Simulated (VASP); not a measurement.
Crystal: CeS.

```
Ce S
1.0
     0.00000    3.12486    3.12486
     3.12486    0.00000    3.12486
     3.12486    3.12486    0.00000
Ce S
1 1
Cartesian
  0.0000 0.0000 0.0000
  1.5624 1.5624 1.5624
```

The cell comes from a database or a generator and needn't be the stable form of this composition.

Base run:

| Item | Value |
| --- | --- |
| Program | VASP 6.6.1 |
| Functional | PBE |
| Potentials or basis | VASP PAW PBE potentials, release 64 (Ce, S) |
| Cutoff | 520 eV |
| k mesh | 5 × 5 × 5 |
| Occupations | gaussian, width 0.05 eV |
| Spin | collinear spin, ferromagnetic start |
| Starting moments | [1.0, 0.0] μB |
| Hubbard terms | Ce f U = 4 eV |

Its results: pressure 5.5 GPa; site moments Ce +1.08; S -0.02 μB.

Problem. The run is repeated on the same cell with these changes: hubbard terms from Ce f U = 4 eV to Ce f U = 3 eV; fixed moment from none to 3 μB. What comes out?

Solution. Pressure 6.4 GPa; site moments Ce +1.59; S +0.26 μB.

Caveats: the magnetic or orbital state may not be the lowest; the moment is held away from its start (some runs); the total moment is fixed, so each spin has its own Fermi level (some runs).

Time and hardware: of two timed runs behind this (PBE+U single point; inputs of 2 atoms), the shorter took 34 s of wall time and the longer 38 s, on one MPI rank of Intel Xeon Platinum 8559C (Emerald Rapids). Launch command: `mpirun -np 1 vasp_std > vasp.out`. The hosts were shared with other jobs.
